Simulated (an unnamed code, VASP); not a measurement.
## Fe: VASP beside the unnamed code

The input INCAR:

```
SYSTEM = Fe
ALGO = Normal
EDIFF = 1E-7
EDIFFG = -0.04
ENCUT = 600
GGA = PE
IBRION = 2
ISIF = 3
ISMEAR = 0
LASPH = .True.
LCHARG = .False.
LREAL = .False.
LWAVE = .False.
NELM = 100
NSW = 90
PREC = Accurate
SIGMA = 0.1
```

Contents of KPOINTS:

```
k-points
0
Gamma
  9 9 9
  0 0 0
```

Contents of POSCAR:

```
Fe
1.0
    4.8494446827      2.7998281930      0.8115956778
   -4.8494446827      2.7998281930      0.8115956778
    0.0000000000     -5.5996563860      0.8115956778
Fe
6
Direct
    0.4685452396      0.2229549229      0.0672349605
    0.0672349605      0.4685452396      0.2229549229
    0.2229549229      0.0672349605      0.4685452396
    0.5314547604      0.7770450771      0.9327650395
    0.9327650395      0.5314547604      0.7770450771
    0.7770450771      0.9327650395      0.5314547604
```

Input for the unnamed code:

```yaml
crystal:
  lattice:
    - [4.8494446827, 2.799828193, 0.8115956778]
    - [-4.8494446827, 2.799828193, 0.8115956778]
    - [0.0, -5.599656386, 0.8115956778]
  atoms:
    - { symbol: Fe, position: [0.4685452396, 0.2229549229, 0.0672349605] }
    - { symbol: Fe, position: [0.0672349605, 0.4685452396, 0.2229549229] }
    - { symbol: Fe, position: [0.2229549229, 0.0672349605, 0.4685452396] }
    - { symbol: Fe, position: [0.5314547604, 0.7770450771, 0.9327650395] }
    - { symbol: Fe, position: [0.9327650395, 0.5314547604, 0.7770450771] }
    - { symbol: Fe, position: [0.7770450771, 0.9327650395, 0.5314547604] }
basis:
  ecutwfc: 420
kpoints:
  mp_grid: { grid: [9, 9, 9] }
hamiltonian:
  xc: pbe
scf:
  occupations: { method: gaussian, width: 0.1 }
  lower_state_search: "off"
output:
  forces: true
  stress: true
  eigenvalues: true
relax:
  adjacent_minimum: "off"
  f_tol: 0.04
  max_steps: 70
  cell: { stress_tol: 0.4 }
```

Alike in both runs: task relaxation of cell and atoms; functional PBE; k mesh 9 × 9 × 9; occupations gaussian, width 0.1 eV; no spin polarisation.

|  | VASP | unnamed code |
| --- | --- | --- |
| version | VASP 6.6.1 | unnamed code |
| potentials or method | VASP PAW PBE potentials, release 64 (Fe) | scalar-relativistic, plane waves, PAW |
| plane-wave cutoff (eV) | 600 | 420 |
| valence electrons in the cell | 48 | 96 |

The unnamed code gave:

* gap on the k mesh at the Fermi level, each at its own relaxed structure (eV): none
* relaxed volume (Å³/atom): 11.02
* relaxed cell length with the largest relative difference (Å): 5.661

Which values does VASP return?

gap on the k mesh at the Fermi level, each at its own relaxed structure (eV): none; relaxed volume (Å³/atom): 10.98; relaxed cell length with the largest relative difference (Å): 5.653.

A gap of «none» marks a metal or a gap that the smearing closes. The two sets of potentials don't hold the same shells in valence.

Caveats: the run has no spin polarisation. Spin polarisation is off, so any magnetic state and its effect on volume and gap are missing.
